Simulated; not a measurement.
# Calculated O-17 NMR of the central transition for ThGeO₄ at a changed volume

Cell: a refined structure from the COD, relaxed with PBE at fixed cell and then changed (volume scaled by 0.96).

Space group I4_1/amd:1 (No. 141); a = 7.1323, c = 6.4506 Å.

| site | Wyckoff | site symmetry | x | y | z |
| --- | --- | --- | --- | --- | --- |
| Th | 4a | -4m2 | 0.0000 | 0.0000 | 0.0000 |
| Ge | 4b | -4m2 | 0.0000 | 0.0000 | 0.5000 |
| O | 16h | .m. | 0.0000 | 0.1835 | 0.3217 |

One atom of each set is listed; the run and its k-mesh use a cell of 12 atoms with edges of 5.99, 5.99, 5.99 Å.

Method: Kohn–Sham DFT, PBE, plane waves and PAW, scalar-relativistic, 420 eV cutoff, Γ-centred 5×5×5 k-points, Fermi–Dirac smearing 0.02 eV.

O-17 has I = 5/2 and Q = -25.58 mb (Pyykkö 2018); at 35.2 T its Larmor frequency is ν₀ = 203.3 MHz. Only the quadrupole interaction is simulated: positions count from each site's isotropic chemical shift, and J coupling is left out, as are shift anisotropy and dipolar coupling, which fast spinning averages.

Simulated pattern of one O site (fast magic-angle spinning, Gaussian broadening 0.08 kHz):

(offset (kHz), height): (-2.073, 0), (-2.023, 1), (-1.974, 3), (-1.924, 5), (-1.874, 5), (-1.825, 6), (-1.775, 6), (-1.725, 6), (-1.676, 6), (-1.626, 6), (-1.577, 6), (-1.527, 6), (-1.477, 7), (-1.428, 7), (-1.378, 7), (-1.328, 11), (-1.279, 37), (-1.229, 76), (-1.179, 76), (-1.130, 59), (-1.080, 49), (-1.030, 45), (-0.981, 42), (-0.931, 41), (-0.881, 40), (-0.832, 40), (-0.782, 40), (-0.733, 40), (-0.683, 41), (-0.633, 43), (-0.584, 45), (-0.534, 48), (-0.484, 52), (-0.435, 60), (-0.385, 76), (-0.335, 100), (-0.286, 86), (-0.236, 33), (-0.186, 4), (-0.137, 0)

Task: Which |C_Q| and η does the pattern imply?

Result: The pattern spans 1.74 kHz before broadening and its centre of gravity is at -0.794 kHz, which fixes P_Q; the places of the horns and steps fix η. That gives P_Q = 5.19 MHz, |C_Q| = 5.18 MHz and η = 0.06. The sign of C_Q can't be read from the pattern.

At O V_zz points along its bond to Ge (within 6°).

At this changed cell the PBE pressure is 14 GPa. The atoms aren't relaxed in the changed cell (largest force 0.3 eV/Å).

Run time: the run behind this (12 atoms in its input) needed 19 s (wall time) on one thread of Arm Neoverse V1. The command was `dft run input.yaml --threads 1 --pin off --max-ram 3072MiB --backend cpu --events-out ev --progress --plain --runs-dir out`. The host was shared, and the program was a development build.
